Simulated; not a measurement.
Two states of GdPd$_{3}$

```xyz
4
Lattice="4.0864 0.0000 0.0000 0.0536 -4.0680 0.0000 0.0000 0.0000 14.0966" Properties=species:S:1:pos:R:3 pbc="T T T"
Pd    2.1087   -2.2192    1.1426
Pd    2.2365   -3.9028    3.1961
Pd    0.1853   -2.0271    2.9180
Gd    4.0071   -0.0037    0.8579
```

Single point with r2SCAN. Cutoff 500 eV, PAW datasets, 5×5×1 (shifted by 0, 0.5, 0 steps) k mesh, fermi-dirac filling (width 0.0204 eV).

State A: Gd4 up (collinear spin). State B: no moments (no spin polarisation).

Task: Which state is lower, and how do they differ?

Result: State A is lower by 2068.5 meV an atom at zero smearing; in free energy at this smearing B lies +2067.3 meV an atom from A.

| state | free energy (meV/atom) | largest moment in a small sphere (μB) | net moment (μB/cell) | gap on mesh (eV) | pressure (GPa) | largest force (eV/Å) |
| --- | --- | --- | --- | --- | --- | --- |
| A | 0.0 | 7.05 | 7.52 | metal | -1.7 | 0.97 |
| B | 2067.3 | 0.00 | 0.00 | metal | -1.2 | 0.96 |

Origin: a slab in vacuum, so it need not be a known compound. Caveats: the exchange-correlation potential is rough where the density is thin; the k mesh is coarse if the cell is a metal; stress is the mean over slab and vacuum; f shells without a U or exact exchange are poorly placed; open f shell without moments.

Time and hardware: of two timed runs behind this (inputs of 4 atoms), the shorter needed 1.7 min of wall time and the longer 35 min, on one thread of Intel Xeon 6975P-C (Granite Rapids). Launch command: `dft run input.yaml --threads 1 --pin off --max-ram 2560MiB --backend cpu --events-out ev --progress --plain --runs-dir out`. The hosts were shared, and the program was a development build.
